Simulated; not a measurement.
Theory: DFT PBE, scalar-relativistic, plane waves, PAW. Settings: cutoff 420 eV, Γ-centred meshes spaced at most about 0.3 Å⁻¹, and about 0.25 Å⁻¹ or finer for metals (2π included), Gaussian smearing. No spin polarisation.

Each guess is relaxed in cell and atoms at zero pressure, on a coarse mesh first where it starts far from rest and then on a converged one. The steps can't lower the symmetry of the start, but it can rise. Energies are static (0 K, no zero-point motion).

Two unrelaxed guesses for Al4In:

A.

Space group P-3m1 (No. 164). a = 3.047 Å, b = 3.047 Å, c = 9.798 Å, α = 90.00°, β = 90.00°, γ = 120.00°
```tsv
atom	site	symmetry	x	y	z
Al	2d	3m.	0.3333	0.6667	0.8659
Al	2d	3m.	0.3333	0.6667	0.3768
In	1a	-3m.	0.0000	0.0000	0.0000
```

B.

Space group Pm-3m (No. 221). a = 5.398 Å, b = 5.398 Å, c = 5.398 Å, α = 90.00°, β = 90.00°, γ = 90.00°
```csv
atom,site,symmetry,x,y,z
Al,3c,4/mm.m,0.0000,0.5000,0.5000
Al,1a,m-3m,0.0000,0.0000,0.0000
In,1b,m-3m,0.5000,0.5000,0.5000
```

Question: Which guess leads to the lower structure, and by how much?

Answer: A ends lower, by 0.82 eV/atom. A: P-3m1 at 15.8 Å³/atom → P-3m1 at 18.9 Å³/atom; B: Pm-3m at 31.5 Å³/atom → Pm-3m at 28.2 Å³/atom. Counting all near atoms (those within 1.25 times the shortest distance at each site; a plus sign parts nearer from farther groups; a slash parts the counts of unlike sites), the end of A has Al 12, In 12 and the end of B has Al 2/12+8, In 6. End of A. Conventional cell: a = 3.003 Å, c = 12.084 Å. Al on its first site has 9 Al at 2.84–3.00 Å and 3 In at 3.17 Å; Al on its second site has 12 Al at 2.84–3.00 Å; In is surrounded by 6 In at 3.00 Å and 6 Al at 3.17 Å. End of B. Conventional cell: a = 5.205 Å. Al on a site of symmetry 4/mmm is surrounded by 2 In at 2.60 Å and 12 Al at 3.68 Å; around Al on a site of symmetry m-3m lie 12 Al at 3.68 Å (long contacts); In has 6 Al at 2.60 Å.

Ends held by symmetry can be saddle points. Even the lowest of the cells shown lies +0.12 eV/atom against the elements. Some structure types and database cells were kept out of the candidates from the start, so a known form may be missing.
